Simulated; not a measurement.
Level of theory: DFT PBE, scalar-relativistic, plane waves, PAW. All cells share a 420 eV cutoff and Γ-centred k meshes spaced at most about 0.3 Å⁻¹ (2π included). No spin polarisation.

Temperature and zero-point effects are left out.

**Question.** Which of these relaxed structures of BeCdS₄ is the lowest in energy?
A.

```cif
data_structure
_symmetry_space_group_name_H-M 'I222'
_symmetry_Int_Tables_number 23
_cell_length_a 4.1862
_cell_length_b 6.7841
_cell_length_c 8.5570
_cell_angle_alpha 90.000
_cell_angle_beta 90.000
_cell_angle_gamma 90.000
_cell_volume 243.02
loop_
_atom_site_label
_atom_site_type_symbol
_atom_site_symmetry_multiplicity
_atom_site_Wyckoff_symbol
_atom_site_fract_x
_atom_site_fract_y
_atom_site_fract_z
_atom_site_occupancy
Be1 Be 2 a 0.00000 0.00000 0.00000 1
Cd1 Cd 2 d 0.00000 0.50000 0.00000 1
S1 S 8 k 0.65725 0.78950 0.90027 1
```

B.

```cif
data_structure
_symmetry_space_group_name_H-M 'P2/m'
_symmetry_Int_Tables_number 10
_cell_length_a 4.8423
_cell_length_b 3.7934
_cell_length_c 5.9307
_cell_angle_alpha 90.000
_cell_angle_beta 90.132
_cell_angle_gamma 90.000
_cell_volume 108.94
loop_
_atom_site_label
_atom_site_type_symbol
_atom_site_symmetry_multiplicity
_atom_site_Wyckoff_symbol
_atom_site_fract_x
_atom_site_fract_y
_atom_site_fract_z
_atom_site_occupancy
Be1 Be 1 a 0.00000 0.00000 0.00000 1
Cd1 Cd 1 h 0.50000 0.50000 0.50000 1
S1 S 2 n 0.69971 0.50000 0.07747 1
S2 S 2 m 0.14570 0.00000 0.37037 1
```

C.

```cif
data_structure
_symmetry_space_group_name_H-M 'P2_1/c'
_symmetry_Int_Tables_number 14
_cell_length_a 5.9174
_cell_length_b 6.0058
_cell_length_c 5.9684
_cell_angle_alpha 90.000
_cell_angle_beta 90.820
_cell_angle_gamma 90.000
_cell_volume 212.09
loop_
_atom_site_label
_atom_site_type_symbol
_atom_site_symmetry_multiplicity
_atom_site_Wyckoff_symbol
_atom_site_fract_x
_atom_site_fract_y
_atom_site_fract_z
_atom_site_occupancy
Be1 Be 2 a 0.00000 0.50000 0.50000 1
Cd1 Cd 2 d 0.50000 0.00000 0.50000 1
S1 S 4 e 0.92771 0.38338 0.11159 1
S2 S 4 e 0.63235 0.57924 0.58924 1
```

D.

```cif
data_structure
_symmetry_space_group_name_H-M 'C222'
_symmetry_Int_Tables_number 21
_cell_length_a 5.0420
_cell_length_b 8.4237
_cell_length_c 6.4428
_cell_angle_alpha 90.000
_cell_angle_beta 90.000
_cell_angle_gamma 90.000
_cell_volume 273.64
loop_
_atom_site_label
_atom_site_type_symbol
_atom_site_symmetry_multiplicity
_atom_site_Wyckoff_symbol
_atom_site_fract_x
_atom_site_fract_y
_atom_site_fract_z
_atom_site_occupancy
Be1 Be 2 c 0.50000 0.00000 0.50000 1
Cd1 Cd 2 a 0.00000 0.00000 0.00000 1
S1 S 8 l 0.68694 0.87003 0.73765 1
```

**Answer.** C. The next of these, A, lies 12 meV/atom higher. Forms: C P2_1/c; A I222; B P2/m; D C222. Counting S atoms around Be and Cd (those within 1.25 times the shortest such distance or 1.15 times the sum of covalent radii, 1.27 where that leaves under three): C has Be 6, Cd 6; A has Be 4, Cd 4; B has Be 6, Cd 6; D has Be 4, Cd 4. C holds S–S pairs (shortest 2.11 Å); A holds S–S pairs (shortest 2.16 Å); B holds S–S pairs (shortest 2.09 Å); D holds S–S pairs (shortest 2.12 Å). All come from invented guesses.

Weakly bound directions are ill-defined at this level, which has no dispersion term (I222), and this can change margins and order among such cells. Cells relaxed within their symmetry can be saddle points. Some structure types and database cells were kept out of the candidates from the start, so a known form may be missing.
